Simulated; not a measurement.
Method: DFT PBE, scalar-relativistic, plane waves, PAW. All cells share a 420 eV cutoff and Γ-centred k meshes spaced at most about 0.3 Å⁻¹ (about 0.25 or finer for metals, 2π included). Spin is collinear in cells that carry moments; the others ran without spin or lost their moments.

All energies are static (0 K, no zero-point motion).

**Question.** Order these relaxed structures of NbHg3Sb4 by energy, lowest first, with the energy over the lowest of them.
A.
(parallel moments up to 1.0 μB)
```
CELL_PARAMETERS angstrom
6.35246 0.00000 0.00000
-3.17623 5.50139 0.00000
0.00000 0.00000 5.88094
ATOMIC_POSITIONS crystal
Nb 0.00000 0.00000 0.50000
Hg 0.50000 0.00000 0.00000
Hg 0.00000 0.50000 0.00000
Hg 0.50000 0.50000 0.00000
Sb 0.50000 0.00000 0.50000
Sb 0.00000 0.50000 0.50000
Sb 0.50000 0.50000 0.50000
Sb 0.00000 0.00000 0.00000
```

B.
(no moments)
```
CELL_PARAMETERS angstrom
5.84112 -5.99962 0.00000
5.84112 5.99962 0.00000
0.00000 0.00000 3.09658
ATOMIC_POSITIONS crystal
Nb 0.00000 0.00000 0.50000
Hg 0.50000 0.00000 0.00000
Hg 0.50000 0.50000 0.50000
Hg 0.00000 0.50000 0.00000
Sb 0.79229 0.79229 0.00000
Sb 0.75874 0.24126 0.50000
Sb 0.20771 0.20771 0.00000
Sb 0.24126 0.75874 0.50000
```

C.
(no moments)
```
CELL_PARAMETERS angstrom
6.51943 0.00000 0.00000
0.00000 6.51943 0.00000
0.00000 0.00000 6.51943
ATOMIC_POSITIONS crystal
Nb 0.00000 0.00000 0.00000
Hg 0.50000 0.00000 0.00000
Hg 0.00000 0.50000 0.00000
Hg 0.00000 0.00000 0.50000
Sb 0.25010 0.25010 0.25010
Sb 0.74991 0.74991 0.25010
Sb 0.74991 0.25010 0.74991
Sb 0.25010 0.74991 0.74991
```

**Answer.** B (0 meV/atom), C (66 meV/atom), A (117 meV/atom). Forms: B Cmmm; C P-43m; A P6/mmm. Counting Sb atoms around Hg and Nb (those within 1.25 times the shortest such distance or 1.15 times the sum of covalent radii; a plus sign parts nearer from farther groups; a slash parts the counts of unlike sites): B has Nb 6, Hg 2+4/6; C has Nb 4, Hg 4; A has Nb 8, Hg 4. All come from invented guesses. The lowest form computed isn't among them: it has space group P4/mmm (No. 123), 30.3 Å³/atom and lies 4 meV/atom below the best shown. Even the lowest of the cells shown lies +0.11 eV/atom against the elements.

These runs have no spin–orbit coupling, which can matter for Hg and Sb. Another magnetic order may lie lower. Cells relaxed within their symmetry can be saddle points. Some candidate types were left out of the draw beforehand, so a known form may be missing.
